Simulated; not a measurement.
## Formation energy of LaNi₂P₂ (ThCr2Si2-type structure)

The computed numbers are results of PBE, scalar-relativistic (collinear spin) in a plane-wave PAW code at 420 eV, Γ-centred 10×10×10 mesh, 0.05 eV Gaussian smearing; PAW files: the program's generated set soft_2.

The start was a prototype's sites filled with these elements; the Crystallography Open Database holds the compound in this structure.

Symmetry: I4/mmm, No. 139, tetragonal system. The conventional cell has a = 4.007 Å, b = 4.007 Å, c = 9.680 Å, α = 90.00°, β = 90.00°, γ = 90.00°. Around La (site symmetry 4/mmm) lie 10 P at 3.11 to 3.57 Å and 8 Ni at 3.14 Å. Around Ni (site symmetry -4m2) lie 4 P at 2.31 Å. P (site symmetry 4mm) is surrounded by 4 Ni at 2.31 Å and 1 P at 2.54 Å. (Neighbours are counted to 15 % beyond the shortest distance.)

The elements were computed in their standard states with the same datasets, cutoff and functional. Total energies depend on the potentials used, so only differences within one code and one set of settings carry meaning.

Energy of the relaxed cell (5 atoms, smearing extrapolated to zero): -19445.928 eV. Elements, in eV/atom: La -6250.096, Ni -5839.721, P -755.674.

Question: What is the formation energy?

Answer: [-19445.928 − (1 × -6250.096 + 2 × -5839.721 + 2 × -755.674)] / 5 = -1.01 eV/atom, or -97 kJ per mole of atoms.

The value is for 0 K, without zero-point energy. A negative value shows stability against the elements alone, not against other compounds or structures.

The calculation's cell holds 57 valence electrons, an odd number. Without magnetic order each band takes two, so one stays part-filled and the crystal must be a metal. (Only strong correlation, outside this picture, could make a Mott insulator of it.)

These numbers lack spin–orbit coupling.

Time and hardware: a run of the calculation behind this (5 atoms in its input, 3 SCF iterations) took 49 s of wall time on 4 threads of Arm Neoverse V2, with a peak memory of 1.4 GiB. The command was `dft run input.yaml --threads 4 --pin off --max-ram 8192MiB --backend cpu --events-out ev --progress --plain --runs-dir out`. The host was shared, and the program was a development build.
